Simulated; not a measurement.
Input and command of a plane-wave DFT calculation:

```yaml
crystal:
  lattice:
    - [-5.1464784859, 0.0339403582, 5.1439301973]
    - [-5.1402747557, -5.192615449, -0.027736628]
    - [0.0258279756, -5.1907067967, 5.1358178147]
  atoms:
    - { symbol: Zr, position: [0.4766650761, 0.0072820745, 0.0076946181] }
    - { symbol: Zr, position: [0.4705579605, 0.5225984521, 0.0044293336] }
    - { symbol: Zr, position: [0.4701562485, 0.0053292058, 0.5216550973] }
    - { symbol: Zr, position: [0.5647449451, 0.4698706796, 0.4679081811] }
    - { symbol: Zr, position: [0.0605240431, 0.9717277158, 0.9689959364] }
    - { symbol: Zr, position: [0.9850652804, 0.4900016299, 0.0341374485] }
    - { symbol: Zr, position: [0.9861597916, 0.0358154974, 0.4883801073] }
    - { symbol: Zr, position: [0.9804437742, 0.5029962849, 0.5043377518] }
    - { symbol: S, position: [0.2498014268, 0.7411719394, 0.2784931134] }
    - { symbol: S, position: [0.2569073394, 0.723654413, 0.7229369753] }
    - { symbol: S, position: [0.2512179052, 0.2793816986, 0.7403846288] }
    - { symbol: S, position: [0.7469273734, 0.7812087446, 0.24079914] }
    - { symbol: S, position: [0.7536868399, 0.2247187987, 0.2243016725] }
    - { symbol: S, position: [0.747913802, 0.7552251786, 0.7538873125] }
    - { symbol: S, position: [0.7453779016, 0.241566001, 0.7806109861] }
  symmetry: { detect: false }
basis:
  ecutwfc: 420
kpoints:
  mp_grid: { grid: [4, 4, 4] }
hamiltonian:
  xc: pbe
scf:
  occupations: { method: gaussian, width: 0.1 }
  lower_state_search: "off"
output:
  forces: true
  stress: true
  eigenvalues: true
relax:
  adjacent_minimum: "off"
  f_tol: 0.04
  max_steps: 25
  cell: { stress_tol: 0.3 }
```

```bash
dft run input.yaml --threads 4 --pin off --max-ram 9216MiB --backend cpu --events-out ev --progress --plain --runs-dir out
```

Processor: AMD EPYC 9R45 96-Core Processor (Zen 5), 4 threads, on a host shared with other jobs.

**Question.** Estimate time, memory and problem size.

**Answer.** About 38 s on 4 threads of AMD EPYC 9R45 96-Core Processor (Zen 5) (shared host), peak memory 1.3 GiB. It solves 84 bands at 36 k points (the mesh reduced by symmetry) with about 5443 plane waves (on the last cell), in 39 SCF iterations over 6 ionic steps.
